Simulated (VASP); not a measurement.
Input of a VASP 6.6.1 run:

Contents of INCAR:

```
  ALGO = Normal
  EDIFF = 1E-6
  EDIFFG = -0.01
  ENCUT = 600
  GGA = PS
  IBRION = 2
  ISIF = 3
  ISMEAR = 0
  LASPH = True
  LCHARG = False
  LREAL = False
  LUSENCCL = False
  LWAVE = False
  NELM = 80
  NSW = 90
  PREC = Accurate
  SIGMA = 0.03
```

KPOINTS

```
k-points
0
Gamma
  8 8 8
```

POSCAR

```
ZnAg2SnS4
1.0
   -2.7936263300      2.7936263300      5.5775879100
    2.7936263300     -2.7936263300      5.5775879100
    2.7936263300      2.7936263300     -5.5775879100
Zn Ag Sn S
1 2 1 4
Direct
    0.2500000000      0.7500000000      0.5000000000
    0.0000000000      0.0000000000      0.0000000000
    0.7500000000      0.2500000000      0.5000000000
    0.5000000000      0.5000000000      0.0000000000
    0.3716100000      0.8844100000      0.9996000000
    0.1155900000      0.1151900000      0.4872000000
    0.8848100000      0.3720100000      0.0004000000
    0.6279900000      0.6283900000      0.5128000000
```

Potentials or basis: VASP PAW PBE potentials, release 64 (Zn, Ag, Sn_d, S).

Launch:

```console
$ cat potpaw_PBE.64/Zn/POTCAR potpaw_PBE.64/Ag/POTCAR potpaw_PBE.64/Sn_d/POTCAR potpaw_PBE.64/S/POTCAR > POTCAR
$ mpirun -np 1 vasp_std > vasp.out
```

(1) Predict the relaxed volume.

(2) Estimate the relaxed cell.

(3) What does it give for the band gap on the k mesh?

## Answers

(1) 22.28 Å³/atom.

(2) a = 6.790 Å, b = 6.790 Å, c = 6.790 Å, α = 130.23°, β = 130.23°, γ = 73.04°.

(3) 0.40 eV, direct.

Caveat: the PAW data sets were made with another functional, which shifts forces and pressure a little; spin-orbit coupling is left out, which moves the levels of the heavy elements.

Cost: the PBEsol cell relaxation behind this (8 atoms in its input) took 59 min of wall time on one NVIDIA H100 GPU, with one MPI rank of AMD EPYC 7R13 (Zen 3). The host and GPU were shared with other jobs.
